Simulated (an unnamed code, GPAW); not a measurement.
## A script for InGa$_{3}$N$_{4}$ (GLLB-SC)

These are simulated results from GPAW 26.7.0, not measurements. The cell was built from a prototype and was relaxed with r2SCAN in plane waves (unnamed code). It may be hypothetical. All runs are without spin polarisation.

Space group Amm2 (No. 38), orthorhombic; a = 3.263 Å, b = 6.548 Å, c = 9.279 Å in the conventional setting, 12.39 Å³ an atom. Ga is surrounded by 4 N at 1.96–2.01 Å; Ga is surrounded by 4 N at 1.92–2.02 Å; In is surrounded by 4 N at 2.09–2.12 Å; N is surrounded by 4 Ga at 2.01–2.02 Å; N is surrounded by 3 Ga at 1.96 Å and 1 In at 2.12 Å; N is surrounded by 2 Ga at 1.92 Å and 2 In at 2.09 Å.

GLLB-SC is a model potential. Its fundamental gap is the Kohn-Sham gap plus a derivative discontinuity, which the script evaluates at the band edges among the listed k points. Its total energy isn't variational and serves nothing here.

Input script:

```python
import json
from ase import Atoms
from gpaw import GPAW, PW, FermiDirac

atoms = Atoms(['Ga', 'Ga', 'Ga', 'In', 'N', 'N', 'N', 'N'],
              cell=[[3.26333816, 0.0, 0.0], [0.0, 3.27403114, 4.63939243], [0.0, -3.27403114, 4.63939243]],
              scaled_positions=[[0.0, -0.001104774, -0.001104774], [0.5, -0.001646958, 0.502125158], [0.5, 0.502125158, -0.001646958], [0.0, 0.499240458, 0.499240458], [0.5, 0.125311909, 0.125311909], [0.0, 0.103557282, 0.63214469], [0.0, 0.63214469, 0.103557282], [0.5, 0.640372234, 0.640372234]],
              pbc=True)
calc = GPAW(mode=PW(400), xc='GLLBSC', kpts={'size': (6, 4, 4), 'gamma': True},
            occupations=FermiDirac(0.02), maxiter=100, legacy_gpaw=True, txt='gpaw.txt')
atoms.calc = calc
res = {'energy': atoms.get_potential_energy(force_consistent=True)}
res['electrons'] = calc.get_number_of_electrons()
res['k'] = calc.get_ibz_k_points().tolist()
res['levels'] = [calc.get_eigenvalues(kpt=i).tolist() for i in range(len(res['k']))]
points = [[0.0, 0.0, 0.0], [0.0, 0.5, 0.5], [0.0, 0.625496, 0.374504], [0.0, 0.374504, -0.374504], [0.5, 0.0, 0.0], [0.5, 0.374504, -0.374504], [0.5, 0.625496, 0.374504], [0.5, 0.5, 0.5], [0.0, 0.5, 0.0]]
bands = calc.fixed_density(kpts=points, symmetry='off', nbands=round(res['electrons']) // 2 + 6, convergence={'bands': -2}, txt='bands.txt')
res['points'] = [bands.get_eigenvalues(kpt=i).tolist() for i in range(len(points))]
homo, lumo = bands.get_homo_lumo()
potential = calc.hamiltonian.xc.response.calculate_discontinuity_potential(homo, lumo)
res['discontinuity'] = bands.hamiltonian.xc.response.calculate_discontinuity(potential)
json.dump(res, open('results.json', 'w'))
print('free energy (eV):', round(res['energy'], 5))
```

Command: `python run.py`.

The log gpaw.txt, trimmed of paths, versions and times, then the last line on the terminal. An iter line gives the energy in eV and the logarithms of the changes of orbitals (plane waves alone) and density (c: converged):

```
___ ___ ___ _ _ _
 |   |   |_  | | | |

 | | | | | . | | | |

 |__ |  _|___|_____|  26.7.0
 |___|_|

Input parameters:
  kpts: {gamma: True,
         size: (6, 4, 4)}
  maxiter: 100
  mode: {ecut: 400.0,
         name: pw}
  occupations: {fixmagmom: False,
                name: fermi-dirac,
                width: 0.02}
  xc: GLLBSC

System changes: positions, numbers, cell, pbc, initial_charges, initial_magmoms

Initialize ...

species:
  Ga:
    name:    Gallium
    Z:       31.0
    valence: 3
    core:    28
    charge:  0.0  # [|e|]
    compensation charges:
      type: gauss
      rc: 0.37  # [Å]
      lmax: 2
    cutoffs:
      filter: 2.06  # [Å]
      core: 4.02  # [Å]
    projectors
    | kind |    occ | energy [eV] | rcut [Å] |

    |------|--------|-------------|----------|

    |   4s |  2.000 |      -9.380 |    1.164 |

    |   4p |  1.000 |      -3.146 |    1.164 |

    |    s |        |      17.831 |    1.164 |

    |    p |        |      24.065 |    1.164 |

    |    d |        |       0.000 |    1.164 |

    Using partial waves for Ga as LCAO basis

  In:
    name:    Indium
    Z:       49.0
    valence: 13
    core:    36
    charge:  0.0  # [|e|]
    compensation charges:
      type: gauss
      rc: 0.36  # [Å]
      lmax: 2
    cutoffs:
      filter: 2.09  # [Å]
      core: 2.48  # [Å]
    projectors
    | kind |    occ | energy [eV] | rcut [Å] |

    |------|--------|-------------|----------|

    |   5s |  2.000 |      -8.515 |    1.185 |

    |   5p |  1.000 |      -2.998 |    1.244 |

    |   4d | 10.000 |     -19.723 |    1.148 |

    |    s |        |      18.697 |    1.185 |

    |    p |        |      24.213 |    1.244 |

    |    d |        |       7.489 |    1.148 |

    Using partial waves for In as LCAO basis

  N:
    name:    Nitrogen
    Z:       7.0
    valence: 5
    core:    2
    charge:  0.0  # [|e|]
    compensation charges:
      type: gauss
      rc: 0.18  # [Å]
      lmax: 2
    cutoffs:
      filter: 1.11  # [Å]
      core: 0.96  # [Å]
    projectors
    | kind |    occ | energy [eV] | rcut [Å] |

    |------|--------|-------------|----------|

    |   2s |  2.000 |     -22.351 |    0.603 |

    |   2p |  3.000 |     -10.227 |    0.529 |

    |    s |        |       4.860 |    0.603 |

    |    p |        |      16.985 |    0.529 |

    |    d |        |       0.000 |    0.577 |

    Using partial waves for N as LCAO basis

Reference energy: -324336.550180  # eV

Spin-paired calculation

Convergence criteria:
 Maximum [total energy] change in last 3 cyles: 0.0005 eV / valence electron
 Maximum integral of absolute [dens]ity change: 0.0001 electrons / valence electron
 Maximum integral of absolute [eigenst]ate change: 4e-08 eV^2 / valence electron
 Maximum number of scf [iter]ations: 100
 (Square brackets indicate name in SCF output, whereas a 'c' in
 the SCF output indicates the quantity has converged.)

Symmetries present (total): 4

  ( 1  0  0)  ( 1  0  0)  (-1  0  0)  (-1  0  0)
  ( 0  1  0)  ( 0  0  1)  ( 0  1  0)  ( 0  0  1)
  ( 0  0  1)  ( 0  1  0)  ( 0  0  1)  ( 0  1  0)

96 k-points: 6 x 4 x 4 Monkhorst-Pack grid + [1/12,1/8,1/8]
28 k-points in the irreducible part of the Brillouin zone
       k-points in crystal coordinates                weights
   0:     0.00000000    0.00000000    0.00000000          1/96
   1:     0.00000000    0.25000000   -0.25000000          2/96
   2:     0.00000000    0.25000000    0.00000000          4/96
   3:     0.00000000    0.25000000    0.25000000          2/96
   4:     0.00000000    0.50000000    0.00000000          2/96
   5:     0.00000000    0.50000000    0.25000000          4/96
   6:     0.00000000    0.50000000    0.50000000          1/96
   7:     0.16666667    0.00000000    0.00000000          2/96
   8:     0.16666667    0.25000000   -0.25000000          4/96
   9:     0.16666667    0.25000000    0.00000000          8/96
          ...
  27:     0.50000000    0.50000000    0.50000000          1/96

Wave functions: Plane wave expansion
  Cutoff energy: 400.000 eV
  Number of coefficients (min, max): 1774, 1827
  Pulay-stress correction: 0.000000 eV/Ang^3 (de/decut=0.000000)
  Using FFTW library
  ScaLapack parameters: grid=1x1, blocksize=None
  Wavefunction extrapolation:
    Improved wavefunction reuse through dual PAW basis

Occupation numbers: Fermi-Dirac:
  width: 0.0200  # eV

Eigensolver
   Davidson(niter=2)

Densities:
  Coarse grid: 16*27*27 grid
  Fine grid: 32*54*54 grid
  Total Charge: 0.000000

Density mixing:
  Method: separate
  Backend: msr1
  Linear mixing parameter: 0.05
  old densities: 10
  Width of damping distribution: 1.1
  Damping of long wavelength oscillations: 20

Hamiltonian:
  XC and Coulomb potentials evaluated on a 32*54*54 grid
  Using the GLLBSC Exchange-Correlation functional
  External potential:
    NoExternalPotential

XC parameters: GLLBSC functional being used consists of
  -----------------------------------------------------------------------
  | Weight | Module     | Description                                   |

  -----------------------------------------------------------------------
  |  1.000 | SCREENING  | GGA_X_PBE_SOL with 2 nearest neighbor stencil |

  |  1.000 | RESPONSE   | eps=0.0500 eV                                 |

  |  1.000 | XC         | GGA_C_PBE_SOL with 2 nearest neighbor stencil |

  -----------------------------------------------------------------------

Total number of cores used: 1

Number of atoms: 8
Number of atomic orbitals: 37
Number of bands in calculation: 30
Number of valence electrons: 42
Bands to converge: occupied

... initialized

Initializing position-dependent things.

Density initialized from atomic densities
Creating initial wave functions:
  30 bands from LCAO basis set
Positions:
   0 Ga     0.000000    0.000000   -0.010251    ( 0.0000,  0.0000,  0.0000)
   1 Ga     1.631669   -1.649366    2.321915    ( 0.0000,  0.0000,  0.0000)
   2 Ga     1.631669    1.649366    2.321915    ( 0.0000,  0.0000,  0.0000)
   3 In     0.000000    0.000000    4.632345    ( 0.0000,  0.0000,  0.0000)
   4 N      1.631669   -0.000000    1.162742    ( 0.0000,  0.0000,  0.0000)
   5 N      0.000000   -1.730612    3.413210    ( 0.0000,  0.0000,  0.0000)
   6 N      0.000000    1.730612    3.413210    ( 0.0000,  0.0000,  0.0000)
   7 N      1.631669    0.000000    5.941876    ( 0.0000,  0.0000,  0.0000)

Unit cell:
           periodic     x           y           z      points  spacing
  1. axis:    yes    3.263338    0.000000    0.000000    16     0.2040
  2. axis:    yes    0.000000    3.274031    4.639392    27     0.1981
  3. axis:    yes    0.000000   -3.274031    4.639392    27     0.1981

  Lengths:   3.263338   5.678313   5.678313
  Angles:   70.421434  90.000000  90.000000

Effective grid spacing dv^(1/3) = 0.2041

iter:   1   -54.733120
iter:   2   -51.535681   -1.09  -0.61
iter:   3   -41.634849   -0.25  -0.67
iter:   4   -41.445693   -1.06  -1.24
iter:   5   -41.913539   -1.56  -1.47
iter:   6   -41.072377   -1.89  -1.53
iter:   7   -41.061861   -2.67  -2.51
iter:   8   -41.181707   -3.46  -2.42
iter:   9   -41.157377   -4.66  -2.74
iter:  10   -41.158422   -4.78  -3.26
iter:  11   -41.166148c  -5.69  -3.49
iter:  12   -41.167356c  -6.19  -3.99
iter:  13   -41.167414c  -7.05  -4.35c
iter:  14   -41.167375c  -7.63c -4.66c

Converged after 14 iterations.

Energy contributions relative to reference atoms: (reference = -324336.550180)

Kinetic:        +80.771568
Potential:      -58.695388
External:        +0.000000
XC:             -63.764891
Entropy (-ST):   -0.000000
Local:           +0.521336
SIC:             +0.000000
--------------------------
Free energy:    -41.167375
Extrapolated:   -41.167375

GLLBSC response reference energy: 5.05626 eV (from HOMO)

Showing only first 2 kpts
 Kpt  Band  Eigenvalues  Occupancy
  0    19      4.93363    2.00000
  0    20      5.05644    2.00000
  0    21      5.99878    0.00000
  0    22      8.73695    0.00000

  1    19      4.12949    2.00000
  1    20      4.88455    2.00000
  1    21      8.34463    0.00000
  1    22      9.46689    0.00000

Fermi level: 5.51126

Gap: 0.942 eV
Transition (v -> c):
  (s=0, k=0, n=20, [0.00, 0.00, 0.00]) -> (s=0, k=0, n=21, [0.00, 0.00, 0.00])
No difference between direct/indirect transitions

free energy (eV): -41.16737
```

The gap in the log is over the mesh alone; results.json adds the listed points. GLLB-SC gives a gap of 1.33 eV (0.942 eV Kohn-Sham over the listed points plus 0.391 eV discontinuity). On the same cell, plane-wave PBE (unnamed code, 8×6×6 k points and the special points) gives a gap of 0.82 eV and r2SCAN a gap of 1.17 eV; on shared hosts these took about 29 and 64 core-seconds on the 8-atom cell. Semilocal gaps usually lie below measured ones.

The runs are scalar-relativistic, without spin-orbit coupling.
